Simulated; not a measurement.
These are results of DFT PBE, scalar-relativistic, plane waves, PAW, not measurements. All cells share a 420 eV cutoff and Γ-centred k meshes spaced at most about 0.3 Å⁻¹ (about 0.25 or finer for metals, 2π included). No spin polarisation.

These are static total energies at zero pressure.

Compare these two cells of MgCd3Se2, each relaxed at this level.

A.

```yaml
crystal:
  lattice:
    - [7.04564, 0.00000, 0.00000]
    - [-3.52282, 6.10170, 0.00000]
    - [0.00000, 0.00000, 3.98839]
  atoms:
    - { symbol: Mg, position: [0.00000, 0.00000, 0.00000] }
    - { symbol: Cd, position: [0.50000, 0.00000, 0.50000] }
    - { symbol: Cd, position: [0.50000, 0.50000, 0.50000] }
    - { symbol: Cd, position: [0.00000, 0.50000, 0.50000] }
    - { symbol: Se, position: [0.33333, 0.66667, 0.00000] }
    - { symbol: Se, position: [0.66667, 0.33333, 0.00000] }
```

B.

```yaml
crystal:
  lattice:
    - [3.94572, 0.00000, 0.00000]
    - [0.00000, 3.94572, 0.00000]
    - [0.00000, 0.00000, 10.04141]
  atoms:
    - { symbol: Mg, position: [0.00000, 0.00000, 0.00000] }
    - { symbol: Cd, position: [0.50000, 0.50000, 0.15712] }
    - { symbol: Cd, position: [0.50000, 0.50000, 0.50000] }
    - { symbol: Cd, position: [0.50000, 0.50000, 0.84288] }
    - { symbol: Se, position: [0.00000, 0.00000, 0.24934] }
    - { symbol: Se, position: [0.00000, 0.00000, 0.75066] }
```

Problem. Which is lower in energy, and by how much?

Solution. B is lower, by 253 meV/atom. A has space group P6/mmm (No. 191), 28.6 Å³/atom and no gap on its mesh; B has space group P4/mmm (No. 123), 26.1 Å³/atom and no gap. Counting Se atoms around Cd and Mg (those within 1.25 times the shortest such distance or 1.15 times the sum of covalent radii, 1.27 where that leaves under three; the shortest distance is added where it exceeds 1.18 times the sum of covalent radii; a slash parts the counts of unlike sites), A has Mg 6 from 4.1 Å, Cd 4 and B has Mg 2, Cd 4/8 from 3.8 Å. The denser one is the lower, and pressure would at first widen the difference. In A, Mg is surrounded by 2 Mg at 3.99 Å, 12 Cd at 4.05 Å and 6 Se at 4.07 Å (long against the sum of covalent radii); Cd has 4 Se at 2.85 Å, 4 Cd at 3.52 Å, 2 Cd at 3.99 Å and 4 Mg at 4.05 Å; Se is surrounded by 6 Cd at 2.85 Å, 5 Se at 3.99–4.07 Å and 3 Mg at 4.07 Å. In B, Mg is surrounded by 2 Se at 2.50 Å and 8 Cd at 3.21 Å; Cd on a site of symmetry 4mm has 4 Se at 2.94 Å, 1 Cd at 3.16 Å, 4 Mg at 3.21 Å and 1 Cd at 3.44 Å; Se has 1 Mg at 2.50 Å, 4 Cd at 2.94 Å and 4 Cd at 3.76 Å; 1 more site not described. Both come from invented guesses. The lowest form computed isn't among them: it has space group P-3m1 (No. 164), 23.9 Å³/atom and lies 243 meV/atom below the best shown.

Cells relaxed within their symmetry can be saddle points. Some candidate types were left out of the draw beforehand, so a known form may be missing.
